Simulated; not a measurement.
These are results of DFT PBE, scalar-relativistic, plane waves, PAW, not measurements. Settings: cutoff 420 eV, Γ-centred meshes spaced at most about 0.3 Å⁻¹, and about 0.25 Å⁻¹ or finer for metals (2π included), Gaussian smearing. Collinear spin in cells that started with moments and kept them past the coarse steps, no spin elsewhere.

Each of these unrelaxed guesses is relaxed in cell and atoms within its symmetry. A guess keeps its type if space group and coordination stay and the shape of the cell changes little (axis ratios within about 15 %, angles within 6°); the volume may change.

1. Cd2GeTe3

```
CELL_PARAMETERS angstrom
6.56297 0.00000 0.00000
-3.28149 5.68370 0.00000
0.00000 0.00000 4.63904
ATOMIC_POSITIONS crystal
Cd 0.33333 0.66667 0.00000
Cd 0.66667 0.33333 0.00000
Ge 0.00000 0.00000 0.00000
Te 0.50000 0.00000 0.50000
Te 0.50000 0.50000 0.50000
Te 0.00000 0.50000 0.50000
```

2. Li2CF2 (collinear spin from parallel moments)

```
CELL_PARAMETERS angstrom
3.22242 0.00000 0.00000
-1.61121 2.79070 0.00000
0.00000 0.00000 5.63330
ATOMIC_POSITIONS crystal
Li 0.33333 0.66667 0.28400
Li 0.66667 0.33333 0.71600
C 0.00000 0.00000 0.00000
F 0.33333 0.66667 0.62909
F 0.66667 0.33333 0.37091
```

3. BaSnGe

```
CELL_PARAMETERS angstrom
4.68826 0.00000 0.00000
-2.34413 4.06015 0.00000
0.00000 0.00000 4.99009
ATOMIC_POSITIONS crystal
Ba 0.00000 0.00000 0.00000
Sn 0.66667 0.33333 0.50000
Ge 0.33333 0.66667 0.50000
```

**Question.** Which keep their type?

**Answer.** Guesses 1 and 3 keep their type.

```json
{"guess": "1", "kept": "yes", "start group": "P6/mmm", "end group": "P6/mmm", "V start (Å³/atom)": "28.8", "V end": "30.8", "b/a and c/a, end over start": "1.00, 1.15", "nearest neighbours start": "Cd 6, Ge 18, Te 8", "nearest neighbours end": "Cd 6, Ge 18, Te 8"}
{"guess": "2", "kept": "no", "start group": "P-3m1", "end group": "P-3m1", "V start (Å³/atom)": "10.1", "V end": "14.4", "b/a and c/a, end over start": "1.00, 1.70", "nearest neighbours start": "C 12, F 4, Li 4", "nearest neighbours end": "C 6, F 3, Li 3"}
{"guess": "3", "kept": "yes", "start group": "P-6m2", "end group": "P-6m2", "V start (Å³/atom)": "31.7", "V end": "33.0", "b/a and c/a, end over start": "1.00, 0.96", "nearest neighbours start": "Ba 12, Ge 3, Sn 3", "nearest neighbours end": "Ba 12, Ge 3, Sn 3"}
```

Neighbours count within 15 % of an atom's shortest distance; end groups are read at 0.02 Å (0.05 Å in metals).

No dispersion correction is applied, so the spacing and binding between layers, chains or molecules are poorly described (Li2CF2 P-3m1). Spin–orbit coupling, which can matter for Te, is left out. Another magnetic order may lie lower. Cells relaxed within their symmetry can be saddle points.

Cost: 3 of the runs behind this (PBE cell relaxation; inputs of 3 to 6 atoms) took 50 s to 7.1 min of wall time each, on one thread of various Arm Neoverse processors. Launch command: `dft run input.yaml --threads 1 --pin off --max-ram 2048MiB --backend cpu --events-out ev --progress --plain --runs-dir out`. The hosts were shared, and the program was a development build.
